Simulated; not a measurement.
Start of a relaxation of SnGeO₄:

```yaml
crystal:
  lattice:
    - [3.52907, -3.52907, 0.00000]
    - [3.52907, 3.52907, 0.00000]
    - [0.00000, 0.00000, 3.35656]
  atoms:
    - { symbol: Sn, position: [0.00000, 0.00000, 0.00000] }
    - { symbol: Ge, position: [0.50000, 0.50000, 0.50000] }
    - { symbol: O, position: [0.69290, 0.30710, 0.00000] }
    - { symbol: O, position: [0.19290, 0.19290, 0.50000] }
    - { symbol: O, position: [0.30710, 0.69290, 0.00000] }
    - { symbol: O, position: [0.80710, 0.80710, 0.50000] }
```

These are results of an electronic-structure code, DFT PBE, scalar-relativistic, plane waves, PAW, not measurements. Cutoff 420 eV, Gaussian smearing, Γ-centred meshes. Cell and atoms relax first on a coarse mesh and then on a converged one. In between, the cell is made exact in the group found at 0.06 Å. The steps can't lower the symmetry of their start. No spin polarisation.

A guess keeps its type if space group and coordination stay and the shape of the cell changes little (axis ratios within about 15 %, angles within 6°); the volume may change.

Problem. Does it keep its structure type, or change into something else?

Solution. It keeps its type. The symmetry stays Cmmm (No. 65). The volume per atom shrinks by 20.1 %, from 13.9 to 11.1 Å³. The shortest distance goes from 2.16 Å (Ge–O and Sn–O) to 1.91 Å (Ge–O). Counting neighbours within 15 % of an atom's shortest distance, the start has Ge 6, O 3, Sn 6 and the end Ge 6, O 3, Sn 6.

Formation energies are uncorrected and refer to the elements' standard structures at the same level (O₂ as a molecule). The references include grey tin.

Problem. At what energy does it end?

Solution. −1.553 eV/atom. It lies below the elements, which doesn't yet make it stable against other compounds or structures.

The last run used a 6×6×10 mesh (in the run's order of axes) for its 6-atom cell and Gaussian smearing of 0.02 eV. Symmetry constrained the relaxation, so the result can be a saddle point.

Wall-clock times with 6 atoms in the input, where recorded: PBE single point, 1.9 s; PBE cell relaxation (2 runs), 10 to 15 s each. They ran on one thread of AMD EPYC 9R45 (Zen 5). Launch command: `dft run input.yaml --threads 1 --pin off --max-ram 2560MiB --backend cpu --events-out ev --progress --plain --runs-dir out`. Each time covers all that its run computed. The hosts were shared, so the times are rough. The program was a development build.
